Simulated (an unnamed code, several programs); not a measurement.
KCdF3 (cubic perovskite), relaxed with r2SCAN in the unnamed code (plane waves, PAW): it is cubic, Pm-3m (No. 221); conventional cell a = 4.386 Å, 16.87 Å³ an atom. K is surrounded by 12 F at 3.10 Å; Cd is surrounded by 6 F at 2.19 Å; F is surrounded by 2 Cd at 2.19 Å and 4 K at 3.10 Å. The cell was then scaled with its shape and fractional coordinates held. All values are calculated for a non-magnetic cell, which may be hypothetical.

```
V (Å³/atom)  E (meV/atom)
     15.859         14.05
     16.871          0.00
     17.377          2.93
     17.884         11.13
```

(1) Pass a cubic E = c₀ + c₁u + c₂u² + c₃u³, with u = V − 16.998 Å³, through these points.

(2) Where is the minimum, and what bulk modulus follows?

(3) Predict the energy and the pressure at the withheld volume, 16.365 Å³.

Results:

(1) c₀ = 0.18, c₁ = +2.973, c₂ = 11.773, c₃ = -1.3386 (meV and Å³).

(2) dE/du = 0 at u = -0.124, so V₀ = 16.87 Å³. B = V₀ d²E/dV² = 16.87 × (2c₂ + 6c₃u) = 16.87 × 24.539 = 414 meV/Å³, and 1 meV/Å³ is 0.16022 GPa: 66 GPa. A third-order Birch-Murnaghan fit to all five points gives 16.87 Å³ and 66 GPa.

(3) With u = -0.633: E ≈ 3.35 meV and P = −dE/dV ≈ +2.17 GPa. The run gives 3.30 meV and, from its stress, +2.15 GPa.

Timing: 5 of the runs behind this (r2SCAN single point; inputs of 5 atoms) needed 3.4 to 4.3 s of wall time each (median 3.4 s), on 2 threads of Arm Neoverse V2. Launch command: `dft run input.yaml --threads 2 --pin off --max-ram 3686MiB --backend cpu --events-out ev --progress --plain --runs-dir out`. The hosts were shared with other jobs. The unnamed code was a development build.
